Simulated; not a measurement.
**WS2: the cell at several levels of theory**

Aim: relax a WS2 bilayer, stacking AB' with PBE-D3(BJ), r2SCAN+rVV10 and PBE-D4 and see how far the functionals disagree on the cell. This is a trial cell built on a prototype, not taken from a measured structure, and it needn't be the compound's ground state.

Code: an electronic-structure code. PAW datasets, plane waves, zero pressure. All values are calculated for a non-magnetic cell, which may be hypothetical.

## (1) The system as given

In-plane lattice: a = 3.601 Å, b = 3.601 Å, γ = 120.0°; thickness between the outer nuclei 10.05 Å. W has 6 S at 2.72 Å; S has 3 W at 2.72 Å and 1 S at 3.02 Å; S has 3 W at 2.72 Å.

Coordinates:

```
W S
1.0
     3.60136    0.00000    0.00000
    -1.80068    3.11887    0.00000
     0.00000    0.00000   28.00000
W S
2 4
Direct
  0.33333 0.66667 0.38333
  0.00000 0.00000 0.61667
  0.66667 0.33333 0.44612
  0.66667 0.33333 0.32053
  0.66667 0.33333 0.67947
  0.66667 0.33333 0.55388
```
Two periodic directions, a and b.

## (2) Relaxing with PBE-D3(BJ)

input.yaml reads:

```yaml
crystal:
  lattice:
    - [3.60135678, 0.0, 0.0]
    - [-1.80067839, 3.1188664596, 0.0]
    - [0.0, 0.0, 28.0]
  atoms:
    - { symbol: W, position: [0.3333333333, 0.6666666667, 0.3833252614] }
    - { symbol: S, position: [0.6666666667, 0.3333333333, 0.4461160714] }
    - { symbol: S, position: [0.6666666667, 0.3333333333, 0.3205344514] }
    - { symbol: W, position: [0.0, 0.0, 0.6166747386] }
    - { symbol: S, position: [0.6666666667, 0.3333333333, 0.6794655486] }
    - { symbol: S, position: [0.6666666667, 0.3333333333, 0.5538839286] }
  periodic: [true, true, false]
kpoints:
  mp_grid: { grid: [12, 12, 1] }
hamiltonian:
  xc: pbe
  dispersion: d3bj
scf:
  occupations: { method: fermi_dirac, width: 0.02 }
relax:
  f_tol: 0.005
  cell: {}
```

The run is started by

```bash
dft run input.yaml --threads 4 --pin off --max-ram 5529MiB --backend cpu --events-out ev --progress --plain --runs-dir out
```

Standard output:

```text
Warning: crystal.periodic: the lattice vector that does not repeat stood 0.000° off the slab's normal, 28.000 Å along it as the deck builds it. The run solves the slab on a vector along the normal, 43.900 Å long, with every atom where it was (on the deck's vector they left 17.95 Å outside them, and the widest stretch free of ions among them is 3.02 Å). A fractional position that the run reports is one of the run's cell, which starts as this one, and not of the deck's: it goes into a deck with that cell's vectors. The slab on that cell runs as it stands in a deck that lists each atom with its symbol and moment, types crystal.periodic and leaves out crystal.checkpoint, crystal.saddle_side, crystal.structure_sha256, crystal.space_group, crystal.setting, crystal.reduce_to_primitive, crystal.supercell, crystal.defects and each atom's wyckoff. Where those keys changed the vectors of the plane, lay the indices of each lattice_plane and lattice_line anew on these rows. Along the normal they count this vector already. An outside_sphere can name other atoms there (type this run's as sites). In the order of the run's atom list the slab is: crystal.lattice: [[3.60135678, 0.0, 0.0], [-1.80067839, 3.1188664596, 0.0], [0.0, -0.0, 43.9001414432]]; position: [0.3333333332999999, 0.6666666667, 0.2444891284254057]; position: [0.6666666667, 0.3333333333, 0.2845378075913889]; position: [0.6666666667, 0.3333333333, 0.20444044925942248]; position: [0.0, 0.0, 0.3933220284299241]; position: [0.6666666667, 0.3333333333, 0.43337070759590735]; position: [0.6666666667, 0.3333333333, 0.35327334926394094];
Warning: RAYON_NUM_THREADS=4 ignored (pool sized by the plan → 4); use --threads N
crystal.periodic: the lattice vector that does not repeat stood 0.000° off the slab's normal, 28.000 Å along it as the deck builds it. The run solves the slab on a vector along the normal, 43.900 Å long, with every atom where it was (on the deck's vector they left 17.95 Å outside them, and the widest stretch free of ions among them is 3.02 Å). A fractional position that the run reports is one of the run's cell, which starts as this one, and not of the deck's: it goes into a deck with that cell's vectors. The slab on that cell runs as it stands in a deck that lists each atom with its symbol and moment, types crystal.periodic and leaves out crystal.checkpoint, crystal.saddle_side, crystal.structure_sha256, crystal.space_group, crystal.setting, crystal.reduce_to_primitive, crystal.supercell, crystal.defects and each atom's wyckoff. Where those keys changed the vectors of the plane, lay the indices of each lattice_plane and lattice_line anew on these rows. Along the normal they count this vector already. An outside_sphere can name other atoms there (type this run's as sites). In the order of the run's atom list the slab is: crystal.lattice: [[3.60135678, 0.0, 0.0], [-1.80067839, 3.1188664596, 0.0], [0.0, -0.0, 43.9001414432]]; position: [0.3333333332999999, 0.6666666667, 0.2444891284254057]; position: [0.6666666667, 0.3333333333, 0.2845378075913889]; position: [0.6666666667, 0.3333333333, 0.20444044925942248]; position: [0.0, 0.0, 0.3933220284299241]; position: [0.6666666667, 0.3333333333, 0.43337070759590735]; position: [0.6666666667, 0.3333333333, 0.35327334926394094];
Engine: dft, x86_64-unknown-linux-gnu
Pseudopotentials: kind: paw
Pseudopotential: W, paw, valence charge 14, recommended cutoff 420 eV (normal), W.paw
Pseudopotential: S, paw, valence charge 6, recommended cutoff 420 eV (normal), S.paw
Functional definition: PBE
  parameter kappa = 0.804
  parameter beta = 0.06672455060314922
  exchange = pbe_x(kappa = kappa, mu = beta*pi^2/3)
  correlation = pbe_c(beta = beta)
Crystal: 6 atoms, lattice volume = 493.093 Å³
Basis set: ecut = 420 eV, 9483 PW (Γ), exchange–correlation on 50×50×600 points (8 copies of the dense FFT grid, shifted against one another)
Bands: 32, of which v1, the nominal top of the filled ones, is band 26 counted from 1 (25 counted from 0)
Symmetry: 12 space group operations
Space group: P-3m1 (ITA 164), of the structure as read, at distance tolerance 7.9e-5 Å
k-points: 19 of 144
Non-local potential: W, projectors of the file, l = 0: 3, l = 1: 2, l = 2: 2, l = 3: 1
Non-local potential: S, projectors of the file, l = 0: 2, l = 1: 2, l = 2: 2
PAW form: soft (Blöchl's): semilocal exchange-correlation on the pseudo side does not see the compensation charge
PAW one-centre angular grid: W, 590 points (default); XC on 64 Gauss nodes
PAW one-centre angular grid: S, 110 points (default); XC on 64 Gauss nodes
Initial density: superposition of atomic densities (neutral atoms: chi_scale 0, normalization atom), corrected by the library's trained network
Initial wavefunctions: pseudopotential atomic-orbital guess
Functional: x = pbe(κ = 0.804, μ = 0.2195149727645171), c = pbe(β = 0.06672455060314922)
SCF iter   1: F=—  HF=-24379.492973 eV  |F-HF|=—  |Δ(HF+E_count)|=         —  Δρ=3.35e-3  dr2=1.36e-1  ethr=1.77e-3  ⟨swp⟩=11.0  Hψ=3820  notcnv=0
preconditioner: auto → Resta (q_TF=auto, 1.875 Å⁻¹)  ε∞=3.5  [insulator: Δε(μ)=0.643 eV  Ē_g=6.295 eV  σ=0.020 eV  W_gap=1.00  n_scr=26 (ndim 8)  ℏωp=10.0 eV  f_vac=0.690  D(μ)=0.00/eV (n_scr^D=0)  ε∞_Penn≈3.5  vacuum switching on, ρ_ref=2.9e-3 e/Å³]
SCF iter   2: F=—  HF=-24379.508311 eV  |F-HF|=—  |Δ(HF+E_count)|=   1.53e-2  Δρ=3.38e-3  dr2=1.53e-1  ethr=2.61e-4  ⟨swp⟩=3.7  Hψ=1375  notcnv=0  defer=25
SCF iter   3: F=—  HF=-24379.490279 eV  |F-HF|=—  |Δ(HF+E_count)|=   1.80e-2  Δρ=1.10e-3  dr2=2.91e-3  ethr=2.61e-4  ⟨swp⟩=2.2  Hψ=871  notcnv=0  defer=25
SCF iter   4: F=—  HF=-24379.494943 eV  |F-HF|=—  |Δ(HF+E_count)|=   4.66e-3  Δρ=3.89e-4  dr2=2.53e-3  ethr=5.60e-6  ⟨swp⟩=2.9  Hψ=1382  notcnv=0  defer=25
SCF iter   5: F=—  HF=-24379.494719 eV  |F-HF|=—  |Δ(HF+E_count)|=   2.24e-4  Δρ=1.78e-4  dr2=5.38e-4  ethr=4.87e-6  ⟨swp⟩=2.7  Hψ=945  notcnv=0  defer=25
SCF iter   6: F=—  HF=-24379.494687 eV  |F-HF|=—  |Δ(HF+E_count)|=   3.20e-5  Δρ=1.11e-4  dr2=1.77e-4  ethr=1.03e-6  ⟨swp⟩=3.4  Hψ=1228  notcnv=0  defer=25
SCF iter   7: F=—  HF=-24379.494662 eV  |F-HF|=—  |Δ(HF+E_count)|=   2.47e-5  Δρ=2.90e-5  dr2=1.10e-5  ethr=3.40e-7  ⟨swp⟩=2.2  Hψ=789  notcnv=0  defer=25
SCF iter   8: F=—  HF=-24379.494732 eV  |F-HF|=—  |Δ(HF+E_count)|=   7.00e-5  Δρ=4.43e-6  dr2=1.66e-7  ethr=2.11e-8  ⟨swp⟩=3.0  Hψ=1141  notcnv=0  defer=25
SCF iter   9: F=-24379.494732 eV  HF=-24379.494732 eV  |F-HF|=7.89e-8  |Δ(HF+E_count)|=   3.17e-8  Δρ=2.36e-6  dr2=9.68e-8  ethr=1.92e-10  ⟨swp⟩=6.9  Hψ=2960  notcnv=0
WARN: dispersion: an atom stands within reach of a switch of its C6 between two reference coordination numbers of its element: through that C6 alone, e_disp changes by 0.025 eV or more while the distances to its neighbours run over a stretch of 0.05 Å that contains this geometry (sites counted from 0 in the run's list of atoms or, in a supercell that it derives, in that cell's: here a list of 6) — site 0 (W): coordination number 6.223 (about 5.76 to 6.68 with every neighbour 0.05 Å farther or nearer), switch near 6.422 between the references 1.929 (weight 1.00) and 10.915 (weight 0.00), e_disp changing by some 0.10 eV; site 3 (W): coordination number 6.223 (about 5.76 to 6.68 with every neighbour 0.05 Å farther or nearer), switch near 6.422 between the references 1.929 (weight 1.00) and 10.915 (weight 0.00), e_disp changing by some 0.10 eV; some 0.21 eV in sum. This is how the published method behaves, and the energy and the forces stay consistent. Where you compare this geometry's total energy with another's, compare their components.e_disp too, and, where the geometries are yours to choose, keep both on one side of the switch, which a site's coordination number tells: a relaxation that ends in reach of it can search the other side under relax.adjacent_minimum: search, except where no move that the cell, the constraints and the symmetry allow carries the atom there
SCF 1 converged in 9 iterations: F = -24379.494732 eV  dr2 = 9.68e-8
relax step   1: F+E_penalty+E_count = -24379.49473219 eV  Δ(F+E_penalty+E_count) = +0.000e0 eV  max|allowed force component| = 3.868e0 eV/Å  Δτ_max = 0.0000 Å  P = -36.229 N/m  Ω = 493.093 Å³  fix = [c, alpha, beta]  reactions: c -0.000 N/m  (9 SCF iters, dr2 threshold 1.00e-7 eV, accepted)
[... from here on, the SCF cycles and remarks between the steps are left out ...]
relax step   2: F+E_penalty+E_count = -24382.49374712 eV  Δ(F+E_penalty+E_count) = -2.999e0 eV  max|allowed force component| = 1.594e0 eV/Å  Δτ_max = 0.1950 Å  P = -30.866 N/m  Ω = 471.143 Å³  energy of the carried Pulay correction = +5.500e-4 eV  fix = [c, alpha, beta]  reactions: c -0.000 N/m  (8 SCF iters, dr2 threshold 6.00e-7 eV, accepted)
relax step   3: F+E_penalty+E_count = -24384.24017603 eV  Δ(F+E_penalty+E_count) = -1.746e0 eV  max|allowed force component| = 7.831e-1 eV/Å  Δτ_max = 0.0982 Å  P = -14.749 N/m  Ω = 425.311 Å³  energy of the carried Pulay correction = +1.784e-3 eV  fix = [c, alpha, beta]  reactions: c -0.000 N/m  (8 SCF iters, dr2 threshold 6.00e-7 eV, accepted)
relax step   4: F+E_penalty+E_count = -24384.90977213 eV  Δ(F+E_penalty+E_count) = -6.696e-1 eV  max|allowed force component| = 1.384e-1 eV/Å  Δτ_max = 0.0991 Å  P = -1.219 N/m  Ω = 382.710 Å³  energy of the carried Pulay correction = +3.046e-3 eV  fix = [c, alpha, beta]  reactions: c -0.000 N/m  (8 SCF iters, dr2 threshold 6.00e-7 eV, accepted)
relax step   5: F+E_penalty+E_count = -24384.91329066 eV  Δ(F+E_penalty+E_count) = -3.519e-3 eV  max|allowed force component| = 4.082e-2 eV/Å  Δτ_max = 0.1422 Å  P = +0.176 N/m  Ω = 378.340 Å³  energy of the carried Pulay correction = +3.183e-3 eV  fix = [c, alpha, beta]  reactions: c +0.000 N/m  (9 SCF iters, dr2 threshold 6.00e-7 eV, accepted)
relax step   6: F+E_penalty+E_count = -24384.91713496 eV  Δ(F+E_penalty+E_count) = -3.844e-3 eV  max|allowed force component| = 6.613e-2 eV/Å  Δτ_max = 0.0559 Å  P = -0.027 N/m  Ω = 378.961 Å³  energy of the carried Pulay correction = +3.164e-3 eV  fix = [c, alpha, beta]  reactions: c -0.000 N/m  (9 SCF iters, dr2 threshold 1.04e-7 eV, accepted)
relax step   7: F+E_penalty+E_count = -24384.91768227 eV  Δ(F+E_penalty+E_count) = -5.473e-4 eV  max|allowed force component| = 1.617e-2 eV/Å  Δτ_max = 0.0393 Å  P = +0.070 N/m  Ω = 378.796 Å³  energy of the carried Pulay correction = +3.169e-3 eV  fix = [c, alpha, beta]  reactions: c +0.000 N/m  (8 SCF iters, dr2 threshold 2.73e-7 eV, accepted)
relax step   8: F+E_penalty+E_count = -24384.91778259 eV  Δ(F+E_penalty+E_count) = -1.003e-4 eV  max|allowed force component| = 1.015e-2 eV/Å  Δτ_max = 0.0160 Å  P = +0.047 N/m  Ω = 378.897 Å³  energy of the carried Pulay correction = +3.166e-3 eV  fix = [c, alpha, beta]  reactions: c +0.000 N/m  (8 SCF iters, dr2 threshold 1.63e-8 eV, accepted)
relax step   9: F+E_penalty+E_count = -24384.91780270 eV  Δ(F+E_penalty+E_count) = -2.012e-5 eV  max|allowed force component| = 9.498e-4 eV/Å  Δτ_max = 0.0046 Å  P = -0.013 N/m  Ω = 378.973 Å³  energy of the carried Pulay correction = +3.163e-3 eV  fix = [c, alpha, beta]  reactions: c -0.000 N/m  (8 SCF iters, dr2 threshold 6.45e-9 eV, accepted)
relax step  10: F+E_penalty+E_count = -24384.91504218 eV  Δ(F+E_penalty+E_count) = +2.761e-3 eV  max|allowed force component| = 4.722e-4 eV/Å  Δτ_max = 0.0000 Å  P = -0.019 N/m  Ω = 378.973 Å³  fix = [c, alpha, beta]  reactions: c -0.000 N/m  stress off target by 1.93e-2 N/m on what of the cell is left free  SCF on the basis re-selected at this cell (its energy is not comparable with the rows above)  (9 SCF iters)
basis re-selected at this cell: Δ(F+E_penalty+E_count) = +2.761e-3 eV, ΔP = -0.006 N/m vs the last step (what re-selecting the basis moved, of the pressure what is left beyond the Pulay correction that the steps carried, after the strain that the cell walked since its last selection, with what the two solves' SCF thresholds leave and, on support functions, any second-order correction that the steps lacked; it is no measure of the basis error at this ecutwfc). The dense FFT grid was sized anew with the basis: this SCF ran on 24×24×300 points, the steps before it on 25×25×300, so part of this shift can come from that change (see relax.cell in the input reference). This SCF's stress stands 1.93e-2 N/m from its target on what of the cell is left free (relax.cell.stress_2d_tol is 5.00e-2 N/m) and its largest allowed force component is 4.72e-4 eV/Å (relax.f_tol is 5.00e-3 eV/Å): within both
SCF converged after 9 iterations
Free energy (F): -24384.915042 eV
Harris-Foulkes:  -24384.915042 eV  (|F-HF|=2.00e-10)
Internal energy: -24384.915042 eV  (E = F + TS)
E sigma→0 (E₀):  -24384.915042 eV
Fermi energy:    -4.681923 eV
--- Per-component energies (eV) ---
  E_band       = -1244.504659
  E_kinetic    = 1333.254206
  E_local      = -199735.341627  (includes V_loc(G=0)·N_el)
  E_nonlocal   = 114.679885
  E_hartree    = 99071.720579
  E_xc         = -924.542090
  E_vxc        = -830.329752  (∫ρ·V_xc dr)
  E_paw        = -19526.283351  (= ΣΔE_a)
  E_vpaw       = -270.208633  (= ΣTr[D̂ρ^β])
  E_aug_tail   = -0.000125  (compensation charges beyond the density's cutoff)
  E_ewald      = 95283.702424
  E_disp       = -2.104942  (pairwise vdW)
  E_smearing   = -0.000000  (= −TS)
  E_closure    = -0.000000  (closes the sum)
  Σ components = -24384.915042   (vs F -24384.915042, Δ=0.00e0)
--- Forces (eV/Å), atoms counted from 1 ---
  atom   1  W      0.00000000     0.00000000     0.00027982
  atom   2  S     -0.00000000    -0.00000000    -0.00047223
  atom   3  S     -0.00000000     0.00000000     0.00032846
  atom   4  W      0.00000000    -0.00000000    -0.00027982
  atom   5  S      0.00000000     0.00000000    -0.00032846
  atom   6  S      0.00000000     0.00000000     0.00047223
  max |Σ_I F_I| component: 4.63e-18 eV/Å
--- 2D stress c σ (N/m, compression-positive) ---
       -0.019289       0.000000      -0.000000
        0.000000      -0.019289      -0.000000
       -0.000000      -0.000000      -0.000000
  P = ½ c Tr σ = -0.0193 N/m
--- Relaxed structure (9 steps of the walk, 9 accepted, 1 SCFs on fresh bases) ---
  F+E_penalty+E_count = -24384.91504218 eV   max|allowed force component| = 4.722e-4 eV/Å   (the final SCF, on the basis selected at the relaxed cell)
  cell:  # Å, volume = 378.9728 Å³
    - [3.157226683289306, -5.91144698888426e-33, -5.843784163084677e-80]
    - [-1.578613341644653, 2.734238513234625, -3.987928962297156e-80]
    - [-7.123508360695385e-79, -9.726037491584432e-79, 43.9001414432]
  atoms:
    - { symbol: W, position: [0.3333333333333334, 0.6666666666666667, 0.2432943286397839] }
    - { symbol: S, position: [0.6666666666666666, 0.33333333333333337, 0.27916828835725704] }
    - { symbol: S, position: [0.6666666666666666, 0.33333333333333337, 0.2073786320677577] }
    - { symbol: W, position: [-1.2310809584612544e-17, -6.1679056930800164e-18, 0.394516828215546] }
    - { symbol: S, position: [0.6666666666666666, 0.33333333333333337, 0.4304325247875721] }
    - { symbol: S, position: [0.6666666666666666, 0.33333333333333337, 0.3586428684980728] }
```

Run time: 21 s. Hardware: 4 threads of AMD EPYC 9R45 (Zen 5), shared host; peak memory 1 GiB.

Ionic steps:

```
step  energy change (meV/atom)  largest force (eV/Å)  area (Å²/atom)
   1                       0.0                3.8677           1.872
   2                    -499.8                1.5944           1.789
   3                    -790.9                0.7831           1.615
   4                    -902.5                0.1384           1.453
   5                    -903.1                0.0408           1.436
   6                    -903.7                0.0661           1.439
   7                    -903.8                0.0162           1.438
   8                    -903.8                0.0102           1.438
   9                    -903.8                0.0009           1.439
  10                    -903.4                0.0005           1.439
```

The table lists every geometry solved, with passes on a fresh basis, whose energies don't compare exactly with the rows above.

|  | before | after | change |
| --- | --- | --- | --- |
| a (Å) | 3.601 | 3.157 | -12.33 % |
| area (Å²/atom) | 1.872 | 1.439 | -23.14 % |
| shortest distance (Å) | 2.723 | 2.409 | -11.53 % |
| thickness (Å) | 10.050 | 9.792 | -0.258 Å |

(Continued in part 2 of 2.)
